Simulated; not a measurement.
# Al3Cu and its competing phases

These are results of an electronic-structure code, DFT PBE, scalar-relativistic, plane waves, PAW, not measurements. Settings: cutoff 420 eV, Γ-centred meshes spaced at most about 0.3 Å⁻¹, and about 0.25 Å⁻¹ or finer for metals (2π included), Gaussian smearing. No spin polarisation.

The zero of energy is the elements' standard structures at the same level; no fitted shifts are applied.

All energies are static (0 K, no zero-point motion).

The competitors are the elements and 6 reference phases of this chemical system (from databases or known types: Al2Cu, Al3Cu, Al3Cu2, Al4Cu9, AlCu, AlCu3), relaxed at the same level; other known phases may be missing.

The candidate was reached from: a cell proposed by chemical analogy.

```
CELL_PARAMETERS angstrom
2.80811 0.00000 0.00000
0.00000 2.80811 0.00000
0.00000 0.00000 7.66120
ATOMIC_POSITIONS crystal
Al 0.50000 0.50000 0.77740
Al 0.00000 0.00000 0.50000
Al 0.50000 0.50000 0.22260
Cu 0.00000 0.00000 0.00000
```

The lowest competing mixture at this composition:

| phase | space group | source | share of atoms | ΔE_f (eV/atom) |
| --- | --- | --- | --- | --- |
| Al | - | element | 0.2500 | 0.000 |
| Al2Cu | Fm-3m (No. 225) | Materials Project | 0.7500 | -0.185 |

Problem. What are the hull's energy here, the candidate's formation energy and its margin?

Solution. The hull lies at -0.139 eV/atom, the weighted sum of the last column. The candidate has -0.090 eV/atom, which is 49 meV/atom above it. The same end was reached from a Materials Project cell. Such a margin is small enough for a metastable phase. Checks: no imaginary mode at Γ (other wave vectors untested).
